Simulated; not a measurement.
# Field gradients of Nb₃NiS₆ from run to run

Cell of run 1: an entry of the Crystallography Open Database (COD), its atoms then relaxed with PBE in this cell.

```
Nb Ni S
1.0
     5.76800    0.00000    0.00000
    -2.88400    4.99523    0.00000
     0.00000    0.00000   11.88600
Nb Ni S
6 2 12
Direct
  0.00000 0.00000 0.00000
  0.00000 0.00000 0.50000
  0.33333 0.66667 0.99765
  0.66667 0.33333 0.49765
  0.33333 0.66667 0.50235
  0.66667 0.33333 0.00235
  0.33333 0.66667 0.25000
  0.66667 0.33333 0.75000
  0.33235 0.99996 0.36796
  0.33239 0.33235 0.86796
  0.00004 0.33239 0.36796
  0.66765 0.00004 0.86796
  0.66761 0.66765 0.36796
  0.99996 0.66761 0.86796
  0.00004 0.66765 0.13204
  0.66765 0.66761 0.63204
  0.66761 0.99996 0.13204
  0.99996 0.33235 0.63204
  0.33235 0.33239 0.13204
  0.33239 0.00004 0.63204
```

Atom numbers follow the list; atoms alike are taken as one site, whose name carries the number of the first.

All runs are DFT with the program (plane waves and PAW, scalar-relativistic unless spin–orbit coupling is named, Γ-centred meshes, Fermi–Dirac smearing where given) in this cell. Start moments of run 1 as typed (μB): 2 -2 -2 -2 2 2 3 -3 0 0 0 0 0 0 0 0 0 0 0 0 by atom.

Run 1: PBE, antiparallel start moments, at the relaxed atoms; 420 eV, 7×7×3 k-points, smearing 0.05 eV.
Run 2: PBE+U, antiparallel start moments, at the relaxed atoms; 420 eV, 7×7×3 k-points, smearing 0.05 eV (U = 6.0 eV on Ni d).
Run 3: r2SCAN, antiparallel start moments, at the relaxed atoms; 500 eV, 7×7×3 k-points, smearing 0.05 eV.

(1) What does each run give, and what moves the gradients most?

## Answers

(1) 

```
run  Nb3 V_zz (η)   Ni V_zz (η)   S V_zz (η)  absolute moment (μB)
  1  -3.08 (0.00)   0.54 (0.00)  4.86 (0.35)                   2.7
  2  -3.10 (0.00)  -1.76 (0.00)  3.96 (0.46)                   3.7
  3  -2.83 (0.00)  -0.69 (0.00)  4.28 (0.40)                   3.6
```

V_zz in 10²¹ V/m²; 3 of the 4 sets of like atoms are followed. Against run 1, the gradient tensors on these sites move by at most 2.31 in run 2 (Ni), 1.23 in run 3 (Ni). Taken one at a time, the Hubbard term moves the tensors on these sites by up to 2.31 (largest principal value of the change, on Ni), the functional (r2SCAN with its higher cutoff) by 1.23 (Ni). Without a gap such differences can lie within the error of the k-mesh, so this order isn't firm. The absolute moment differs between the runs, so they don't all stand in one spin state.

Without spin–orbit coupling (the program notes it for Nb) the gradients can shift by some per cent, and by up to a factor of two, as the program warns. Semilocal functionals can leave a metal where correlation in the d or f shell opens a gap in the real compound, and that would change the values at and beside Nb and Ni. With these PAW files V_zz is typically within 2 to 3 % of all-electron values, but misses above 10 % occur on Ni. The magnetic order is the one that the run reached from its start moments, not necessarily the measured one. In run 3 the program didn't check the stability of the electronic state in full, so a lower one may lie near. In runs 1, 2, 3 there is no gap above 0.1 eV, so the gradients can move by 10 % or more with the k-mesh. In run 2 the atoms aren't at the calculated equilibrium (largest force 0.30 eV/Å). Runs 1, 3: The run lost most of its start moments on Nb and Ni; a state with other moments may lie lower. Run 2: The run lost most of its start moments on Nb; a state with other moments may lie lower.

Time and hardware: 3 timed runs behind this (inputs of 20 atoms) took 2 to 4.7 min of wall time each, on 4 threads of Intel Xeon Platinum 8259CL (Skylake/Cascade Lake). Launch command: `dft run input.yaml --threads 4 --pin off --max-ram 8192MiB --backend cpu --events-out ev --progress --plain --runs-dir out`. The hosts were shared with other jobs. The program was a development build.
